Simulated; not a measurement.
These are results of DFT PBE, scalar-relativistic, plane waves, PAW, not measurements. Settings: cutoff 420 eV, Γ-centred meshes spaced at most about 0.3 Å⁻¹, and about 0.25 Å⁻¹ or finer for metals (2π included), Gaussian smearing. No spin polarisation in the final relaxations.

These are static total energies at zero pressure. All come from trial cells, and lower structures may exist.

Question: These unrelaxed guesses for AlCu3 are each relaxed within their symmetry. Order them by the energy at which they end, lowest first.
A.

```
Al Cu
1.0
     2.70354    0.00000    0.00000
    -1.35177    2.34134    0.00000
     0.00000    0.00000    8.52270
Al Cu
1 3
Cartesian
  1.3518 0.7804 0.0000
  0.0000 1.5609 6.3920
  0.0000 1.5609 2.1307
  1.3518 0.7804 4.2614
```

B.

```
Al Cu
1.0
     2.73294   -3.63565    0.00000
     2.73294    3.63565    0.00000
    -0.31467    0.00000    2.71476
Al Cu
1 3
Direct
  0.00000 0.00000 0.00000
  0.00000 0.50000 0.50000
  0.50000 0.50000 0.00000
  0.50000 0.00000 0.50000
```

Answer: B (ends in Cmmm, 0 meV/atom), A (ends in P-6m2, 87 meV/atom).

Cells relaxed within their symmetry can be saddle points. Some structure types and database cells were kept out of the candidates from the start, so a known form may be missing.

Run times: of two of the runs behind this (PBE cell relaxation; inputs of 4 atoms), the shorter took 1.7 min of wall time and the longer 4.6 min, on one thread of Intel Xeon 6975P-C (Granite Rapids). Launch command: `dft run input.yaml --threads 1 --pin off --max-ram 2560MiB --backend cpu --events-out ev --progress --plain --runs-dir out`. The hosts were shared, and the program was a development build.
